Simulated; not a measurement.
Molecular dynamics on a 2×2×1 supercell (16 atoms) of GaP (NiAs type), relaxed with r2SCAN. Forces come from PBEsol: Langevin thermostat and barostat (NPT), 450 K, steps of 2 fs. Spin polarisation is off, nuclei are classical, and the run is far too short for thermal averages. The structure comes from a prototype and may be hypothetical.

```yaml
crystal:
  lattice:
    - [7.1930009165, 1.0e-10, 0.0]
    - [-3.5965004583, 6.2293215231, 0.0]
    - [0.0, 0.0, 6.0305309376]
  atoms:
    - { symbol: Ga, position: [0.0, 0.0, 0.0] }
    - { symbol: Ga, position: [0.0, 0.0, 0.5] }
    - { symbol: P, position: [0.1666666667, 0.3333333333, 0.25] }
    - { symbol: P, position: [0.3333333333, 0.1666666667, 0.75] }
    - { symbol: Ga, position: [0.0, 0.5, 0.0] }
    - { symbol: Ga, position: [0.0, 0.5, 0.5] }
    - { symbol: P, position: [0.1666666667, 0.8333333333, 0.25] }
    - { symbol: P, position: [0.3333333333, 0.6666666667, 0.75] }
    - { symbol: Ga, position: [0.5, 0.0, 0.0] }
    - { symbol: Ga, position: [0.5, 0.0, 0.5] }
    - { symbol: P, position: [0.6666666667, 0.3333333333, 0.25] }
    - { symbol: P, position: [0.8333333333, 0.1666666667, 0.75] }
    - { symbol: Ga, position: [0.5, 0.5, 0.0] }
    - { symbol: Ga, position: [0.5, 0.5, 0.5] }
    - { symbol: P, position: [0.6666666667, 0.8333333333, 0.25] }
    - { symbol: P, position: [0.8333333333, 0.6666666667, 0.75] }
kpoints:
  mp_grid: { grid: [3, 3, 3] }
hamiltonian:
  xc: pbesol
scf:
  occupations: { method: fermi_dirac, width: 0.039 }
md:
  ensemble: npt_langevin
  temperature: 450
  timestep: 2.0
  n_steps: 20
  initial_velocities: maxwell_boltzmann
  seed: 1542
```

Command: `dft run input.yaml --threads 4 --pin off --max-ram 3686MiB --backend cpu --events-out ev --progress --plain --runs-dir out`. Wall time 2.6 min on 4 threads of Arm Neoverse V2 (shared host), load about 0.2 per core; peak host memory 1.1 GiB.

```
step  t (fs)  T (K)  free energy F from step 0 (meV/atom)  kinetic energy (meV/atom)  pressure (GPa)  volume (Å³/atom)  largest force (eV/Å)
   0       0    422                                   0.0                       54.5           -1.00             16.89                  0.00
   1       2    424                                   0.3                       54.8           -1.00             16.89                  0.10
   2       4    372                                   0.9                       48.1           -1.01             16.89                  0.19
   3       6    371                                   2.0                       48.0           -0.95             16.89                  0.27
   4       8    354                                   3.3                       45.8           -0.91             16.89                  0.34
   5      10    332                                   4.9                       42.9           -0.86             16.89                  0.41
   6      12    294                                   6.8                       38.0           -0.81             16.89                  0.46
   7      14    259                                   8.7                       33.4           -0.78             16.90                  0.51
   8      16    294                                  10.8                       38.0           -0.67             16.90                  0.57
   9      18    290                                  13.2                       37.5           -0.54             16.90                  0.63
  10      20    253                                  15.7                       32.8           -0.43             16.89                  0.69
  11      22    252                                  18.2                       32.6           -0.28             16.88                  0.75
  12      24    236                                  20.7                       30.5           -0.14             16.88                  0.78
  13      26    254                                  23.1                       32.9            0.04             16.86                  0.81
  14      28    274                                  25.4                       35.4            0.21             16.85                  0.84
  15      30    273                                  27.5                       35.3            0.32             16.85                  0.92
  16      32    243                                  29.0                       31.4            0.39             16.84                  1.00
  17      34    254                                  30.1                       32.8            0.47             16.83                  1.06
  18      36    250                                  31.1                       32.3            0.55             16.83                  1.13
  19      38    236                                  32.1                       30.5            0.65             16.81                  1.20
  20      40    217                                  32.9                       28.1            0.73             16.80                  1.27
```

The temperature goes from 422 K to 217 K in 40 fs. The thermostat hasn't had time to restore it. The atoms start on their lattice sites with kinetic energy alone, so much of it first passes into potential energy.

Positions (Å) and forces (eV/Å) at step 20:
```
cell (Å): 7.181 0.000 0.000; -3.590 6.219 0.000; 0.000 0.000 6.020
Ga   0.016  -0.007   0.040    -0.001   0.365  -0.155
Ga  -0.063  -0.054   2.968     0.444   0.793   0.107
P    0.157   2.121   1.556    -0.629  -0.349  -0.297
P    1.925   0.956   4.432    -1.136   0.481   0.292
Ga  -1.886   3.113   0.105     0.285  -0.290  -0.391
Ga  -1.919   3.028   3.010     0.494   0.128  -0.063
P   -1.749   5.115   1.396    -0.233   0.163   0.517
P    0.038   4.067   4.529    -0.276   0.200  -0.033
Ga   3.495   0.061  -0.001     0.579  -0.305   0.284
Ga   3.569  -0.036   3.111     0.510  -0.490  -0.521
P    3.482   2.038   1.525     0.251   0.235  -0.236
P    5.387   1.153   4.580     0.171  -0.398   0.217
Ga   1.872   3.240  -0.084    -0.133  -0.168   0.494
Ga   1.800   3.076   3.065    -0.017   0.196  -0.127
P    1.788   5.272   1.602    -0.377  -0.209  -0.592
P    3.605   4.243   4.397     0.068  -0.352   0.503
```
